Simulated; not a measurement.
# ZrSeS: the cost of one run

The runs shown are made with an electronic-structure code. PAW datasets, plane waves. These are computed values for a spin-unpolarised cell that may be hypothetical; none is a measurement.

## 1. Starting point

The unstrained cell was relaxed with r2SCAN; in each strained cell the atoms were relaxed again with r2SCAN. Names of k-points are those of the unstrained zone, where strain can split equivalent points. First state: -2.5 % strain along x alone.

The sheet's in-plane cell has a = 3.657 Å, b = 3.728 Å (γ = 119.4°), and its outermost atoms lie 3.03 Å apart along the normal. Zr has 3 S at 2.55–2.57 Å and 3 Se at 2.68–2.71 Å; S has 3 Zr at 2.55–2.57 Å; Se has 3 Zr at 2.68–2.71 Å.

As a file:

```
CELL_PARAMETERS angstrom
3.65705 0.00000 0.00000
-1.82853 3.24831 0.00000
0.00000 0.00000 30.62549
ATOMIC_POSITIONS crystal
Zr 0.00039 0.00077 0.29639
S 0.33129 0.66257 0.34216
Se 0.66833 0.33665 0.24307
```
Two periodic directions, a and b.

From earlier runs on the unstrained cell: PBE 0.82 eV, r2SCAN 1.13 eV, HSE06 1.53 eV; a = 3.751 Å.

## 2. -2.5 % strain along x alone: PBE

input.yaml reads:

```yaml
crystal:
  lattice:
    - [3.6570546833, 0.0, 0.0]
    - [-1.8285273416, 3.248310009, 0.0]
    - [0.0, 0.0, 30.625493404]
  atoms:
    - { symbol: Zr, position: [0.0003868658, 0.0007737316, 0.2963931922] }
    - { symbol: S, position: [0.3312872968, 0.6625745935, 0.342158438] }
    - { symbol: Se, position: [0.6683258374, 0.3366516749, 0.2430668191] }
  periodic: [true, true, false]
kpoints:
  mp_grid: { grid: [12, 12, 1] }
  band_path:
    path:
      - [0.0, 0.0, 0.0]
      - [0.5, 0.0, 0.0]
      - [0.3333333333, 0.3333333333, 0.0]
      - [0.0, 0.5, 0.0]
    npoints: 1
hamiltonian:
  xc: pbe
scf:
  occupations: { method: fermi_dirac, width: 0.02 }
  n_extra_bands: 4
output:
  forces: true
  stress: true
  eigenvalues: true
```

On the command line:

```bash
$ dft run input.yaml --threads 4 --pin off --max-ram 5529MiB --backend cpu --events-out ev --progress --plain --runs-dir out
```

**Question.** How long does this run take on 4 threads of Arm Neoverse V2, shared host, and how much memory does it need?

About 9.4 s, with a peak of 0.78 GiB.
